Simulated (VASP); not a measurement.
VASP 6.6.1 run: RbCl

INCAR

```
ENCUT = 200
NBANDS = 15
NELM = 120
LWAVE = .FALSE.
ISMEAR = -1
PREC = Accurate
SIGMA = 0.02
ISIF = 2
LCHARG = .FALSE.
LREAL = .FALSE.
IBRION = -1
NSW = 0
LASPH = .TRUE.
EDIFF = 1E-8
GGA = RE
```

KPOINTS

```
KPOINTS created by Atomic Simulation Environment
0
Gamma
6 6 6
0 0 0
```

POSCAR

```
Rb Cl
 1.0000000000000000
     0.0000000000000000    3.3058128186000002    3.4711034595000001
     3.3058128186000002    0.0000000000000000    3.4711034595000001
     3.3058128186000002    3.3058128186000002    0.0000000000000000
 Rb  Cl
   1   1
Cartesian
  0.0000000000000000  0.0000000000000000  0.0000000000000000
  3.3058128185999998  3.3058128185999998  3.4711034594999997
```

The recommended PBE PAW datasets give the neutral cell 16 valence electrons.

Command

```
mpirun -np 1 vasp_std
```

Task: How does this run end, and what does it give?

Result: It converged. Results: gap between bands v and c on the k mesh 5.07 eV; least direct gap on the k mesh 5.07 eV; pressure -3.4 GPa. Band v is the last that the valence electrons fill when counted band by band, and c is the next.

OSZICAR

```
N       E                     dE             d eps       ncg     rms          rms(c)
DAV:   1     0.492652267481E+02    0.49265E+02   -0.39512E+03   924   0.431E+02
DAV:   2    -0.383196639319E+01   -0.53097E+02   -0.49976E+02  1289   0.125E+02
DAV:   3    -0.659307801177E+01   -0.27611E+01   -0.27543E+01  1232   0.278E+01
DAV:   4    -0.666157030027E+01   -0.68492E-01   -0.68476E-01  1253   0.414E+00
DAV:   5    -0.666276701572E+01   -0.11967E-02   -0.11967E-02  1347   0.418E-01    0.796E+00
DAV:   6    -0.633261829880E+01    0.33015E+00   -0.42539E-01  1124   0.310E+00    0.594E+00
DAV:   7    -0.633345060637E+01   -0.83231E-03   -0.20602E-01  1194   0.228E+00    0.215E+00
DAV:   8    -0.635078755874E+01   -0.17337E-01   -0.20845E-02   929   0.853E-01    0.142E-01
DAV:   9    -0.635474486015E+01   -0.39573E-02   -0.34939E-03   984   0.317E-01    0.187E-01
DAV:  10    -0.635598559779E+01   -0.12407E-02   -0.13179E-03   907   0.192E-01    0.432E-02
DAV:  11    -0.635604888602E+01   -0.63288E-04   -0.87155E-05  1222   0.514E-02    0.261E-02
DAV:  12    -0.635606869286E+01   -0.19807E-04   -0.38788E-05   921   0.322E-02    0.490E-03
DAV:  13    -0.635606739036E+01    0.13025E-05   -0.66835E-07  1264   0.540E-03    0.577E-03
DAV:  14    -0.635606761560E+01   -0.22524E-06   -0.59775E-07   970   0.419E-03    0.585E-04
DAV:  15    -0.635606794088E+01   -0.32528E-06   -0.28928E-08  1082   0.993E-04    0.298E-04
DAV:  16    -0.635606800642E+01   -0.65543E-07   -0.35172E-09   898   0.364E-04    0.847E-05
DAV:  17    -0.635606803242E+01   -0.25999E-07   -0.31477E-10   660   0.118E-04    0.982E-05
DAV:  18    -0.635606802925E+01    0.31714E-08   -0.66339E-11   562   0.552E-05
   1 F= -.63560680E+01 E0= -.63560680E+01  d E =-.174129E-10
```

Standard output (part)

```
POSCAR found type information on POSCAR RbCl
 POSCAR found :  2 types and       2 ions
 LDA part: xc-table for (Slater+PW92), standard interpolation
 POSCAR, INCAR and KPOINTS ok, starting setup
 WAVECAR not read
 entering main loop
```

On sound settings PBE gives a gap of 4.78 eV on its mesh and a pressure of 0.0 GPa for the intended cell.

The VASP run behind this (2 atoms in its input) needed 8 s (wall time) on one MPI rank of Intel Xeon Platinum 8488C. The host was shared with other jobs, which can slow a run.
